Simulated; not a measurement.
**ZrB: single point with PBE**

Crystal: ZrB.

```xyz
2
Lattice="3.3063 0.0000 0.0000 0.0000 3.3548 0.0000 0.0000 0.0000 2.9433" Properties=species:S:1:pos:R:3 pbc="T T T"
Zr    0.0000    1.6774    0.4210
B     1.6531    0.0000    2.2619
```

The cell was built by a generator and needn't be a form met in nature.

```json
{"Program": "unnamed code", "Task": "single point", "Functional": "PBE", "Potentials or basis": "built-in PAW", "Cutoff": "420 eV (not typed: the program's choice for these potentials)", "k mesh": "8 × 8 × 9", "Occupations": "gaussian, width 0.013 eV", "Spin": "no spin polarisation"}
```

- Pressure: -16.3 GPa
- Largest force: 0.204 eV/Å
- Band gap on the k mesh: none (metal or under the smearing width)

Forces on the atoms (eV/Å):
```
Zr   0.000  0.000  0.204
B    0.000  0.000 -0.204
```

Stress tensor (GPa, compression positive):
```
-15.90   0.00   0.00
  0.00 -15.33   0.00
  0.00   0.00 -17.56
```

Levels at points of the mesh, in eV from the Fermi level:
```
             k point  band 6  band 7  band 8  band 9  band 10  band 11
  (0.00, 0.00, 0.00)   -1.70   -1.36    1.44    1.64     3.19     4.53
 (0.00, -0.50, 0.00)   -4.67   -0.91   -0.91    1.81     4.24     4.63
 (-0.50, 0.00, 0.00)   -4.64   -1.12   -0.87    1.81     4.53     4.58
(-0.50, -0.50, 0.00)   -1.75   -1.68   -1.13    3.16     3.23     3.95
```

Wall time 4.2 s on 2 threads of Intel(R) Xeon(R) Processor @ 2.50GHz (Skylake/Cascade Lake) (shared host), peak memory 0.38 GiB.

Caveat: so large a pressure means that the cell lies far from this level's equilibrium, or that cutoff or potentials fall short.
